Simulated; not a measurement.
**Al, beta-Sn type: geometry optimisation**

Theory: DFT, LDA (PW92), plane waves (420 eV) with PAW, scalar-relativistic. (PAW data from PBE, frozen cores regenerated.)

k-point mesh 13×13×9, Fermi-Dirac smearing 0.1 eV, no spin polarisation. Cell and atoms relax.

Starting structure:

```cif
data_structure
_symmetry_space_group_name_H-M 'P 1'
_symmetry_Int_Tables_number 1
_cell_length_a 3.8171
_cell_length_b 3.8171
_cell_length_c 3.8171
_cell_angle_alpha 97.454
_cell_angle_beta 97.454
_cell_angle_gamma 137.779
_cell_volume 34.86
loop_
_atom_site_label
_atom_site_type_symbol
_atom_site_fract_x
_atom_site_fract_y
_atom_site_fract_z
_atom_site_occupancy
Al1 Al 0.00000 0.00000 0.00000 1
Al2 Al 0.75000 0.25000 0.50000 1
```

Q: What cell does the relaxation end in?

A: C2/c with a = 2.764 Å, b = 8.633 Å, c = 2.841 Å, β = 90.60°; 16.95 Å³ per atom against 17.43 at the start (-2.8 %).

The cell has left the beta-Sn structure type; it ends in C2/c.

Q: How much energy does the relaxation gain?

A: 229.2 meV per atom.

Path of the relaxation (the plane waves are chosen anew near the end, which can shift the energy a little):

```csv
step,E − E(final) (meV/atom),V (Å³/atom),P (GPa),max force (eV/Å)
0,229.23,17.432,4.27,0.004
1,206.37,18.298,0.29,0.025
2,200.87,18.434,-0.31,0.049
3,174.47,18.465,-0.91,0.053
4,141.65,18.236,-0.75,0.034
5,113.46,17.823,0.20,0.110
6,77.94,17.540,0.24,0.128
7,48.91,17.282,0.29,0.171
8,23.48,17.068,0.00,0.024
9,11.30,16.626,1.19,0.002
10,10.33,16.889,-0.15,0.018
11,10.24,16.858,0.00,0.003
12,0.45,16.858,0.46,0.003
13,0.08,16.954,-0.03,0.005
14,0.04,16.949,0.00,0.000
15,0.00,16.949,0.00,0.000
```

The k-point mesh keeps fewer symmetry operations than the starting structure has, so the cell can leave it.

Cost: the run behind this (2 atoms in its input) took 37 s of wall time on 2 threads (processor not recorded). The program was a development build.
